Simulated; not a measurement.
# Be3Te2Se and its competing phases

Method: DFT PBE, scalar-relativistic, plane waves, PAW. All cells share a 420 eV cutoff and Γ-centred k meshes spaced about 0.3 Å⁻¹ or finer (0.25 for metals, 2π included). No spin polarisation.

Energies over the elements count from the elements' standard structures at the same level, with no fitted energy shifts.

All energies are static (0 K, no zero-point motion). Spin–orbit coupling, which can matter for Te, is left out. The reference forms of Se and Te are held partly by dispersion forces, which this level lacks.

The competitors are the elements and 4 reference phases of this chemical system (from databases or known types: BeSe, BeTe, TeSe, TeSe2), relaxed at the same level; other known phases may be missing.

The candidate was reached from: a cell proposed by chemical analogy.

```
CELL_PARAMETERS angstrom
-1.94851 5.83936 2.74816
1.94851 -5.83936 2.74816
1.94851 5.83936 -2.74816
ATOMIC_POSITIONS crystal
Be 0.60628 0.76300 0.84328
Be 0.91971 0.76300 0.15672
Be 0.22495 0.72495 0.50000
Te 0.66451 0.99954 0.66497
Te 0.33457 0.99954 0.33503
Se 0.99997 0.99997 0.00000
```

Question: Into what would it decompose?

Answer: Its formation energy is -0.482 eV/atom. The lowest competing mixture at this composition is this:

```tsv
phase	space group	source	share of atoms	ΔE_f (eV/atom)
BeSe	F-43m (No. 216)	COD	0.3333	-0.797
BeTe	F-43m (No. 216)	COD	0.6667	-0.361
```

The mixture lies at -0.506 eV/atom, and the candidate lies 24 meV/atom above it. Such a margin is small enough for a metastable phase. Phonons aren't part of this comparison.
